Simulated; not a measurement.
## Rocksalt alloy of MgO and CaO (2 of 32 Mg sites exchanged), 64 atoms

PAW, plane waves. PBEsol relaxation of volume and atoms (shape held) at the single k point (½, ½, ½); single points on the relaxed atoms at the Γ point alone, onto which points of the small cell's zone fold. Arrangement: quasirandom. No spin–orbit coupling unless named.

Relaxed structure:

```
O Mg Ca
1.0
     8.51399    0.00000    0.00000
     0.00000    8.51399    0.00000
     0.00000    0.00000    8.51399
O Mg Ca
32 30 2
Direct
  0.24995 0.99904 0.00037
  0.24834 0.99921 0.50054
  0.24834 0.49922 0.00054
  0.23856 0.49948 0.50080
  0.75108 0.99904 0.00037
  0.75269 0.99921 0.50054
  0.75269 0.49922 0.00054
  0.76248 0.49948 0.50080
  0.00052 0.24854 0.00117
  0.00052 0.24710 0.49996
  0.00052 0.74976 0.00262
  0.00052 0.75158 0.49813
  0.50052 0.24685 0.00286
  0.50052 0.23778 0.49843
  0.50052 0.75128 0.01193
  0.50052 0.76192 0.48779
  0.00052 0.99985 0.24987
  0.00052 0.00129 0.75108
  0.00052 0.49863 0.24842
  0.00052 0.49681 0.75290
  0.50052 0.00153 0.24818
  0.50052 0.01060 0.75260
  0.50052 0.49711 0.23911
  0.50052 0.48646 0.76324
  0.24995 0.24934 0.25067
  0.24834 0.24917 0.75049
  0.24834 0.74917 0.25049
  0.23856 0.74891 0.75023
  0.75108 0.24934 0.25067
  0.75269 0.24917 0.75049
  0.75269 0.74917 0.25050
  0.76248 0.74891 0.75023
  0.00052 0.99950 0.00082
  0.00052 0.99967 0.50010
  0.00052 0.49878 0.00100
  0.00052 0.49883 0.50016
  0.50052 0.00178 0.00310
  0.50052 0.00137 0.49720
  0.50052 0.49587 0.00269
  0.24991 0.24874 0.00097
  0.24732 0.24629 0.50024
  0.24732 0.74947 0.00342
  0.24429 0.75226 0.49745
  0.75112 0.24874 0.00097
  0.75372 0.24629 0.50024
  0.75372 0.74947 0.00342
  0.75674 0.75226 0.49745
  0.24992 0.99964 0.25006
  0.24732 0.00209 0.75080
  0.24732 0.49891 0.24761
  0.24429 0.49612 0.75358
  0.75112 0.99964 0.25006
  0.75372 0.00210 0.75080
  0.75372 0.49891 0.24761
  0.75674 0.49612 0.75358
  0.00052 0.24888 0.25021
  0.00052 0.24871 0.75093
  0.00052 0.74961 0.25004
  0.00052 0.74955 0.75087
  0.50052 0.24661 0.24793
  0.50052 0.24701 0.75383
  0.50052 0.75251 0.24834
  0.50052 0.49765 0.49897
  0.50052 0.75073 0.75206
```

(1) What are the mean bond lengths by pair (pairs within 1.2 times the sum of covalent radii, less contacts 15 % beyond the pair's median; cation–cation pairs of compounds aside; long ionic contacts are cut short by that bound)?

(2) What gap lies between the top filled and the lowest empty level in the single points?

Results:

(1) Ca–O 2.232 ± 0.016 Å (standard deviation, 12 bonds); Mg–O 2.122 ± 0.034 Å (standard deviation, 180 bonds).

(2) HSE06 6.33 eV (15 s on NVIDIA GB300); r²SCAN 5.45 eV (3.1 s on NVIDIA GB300).
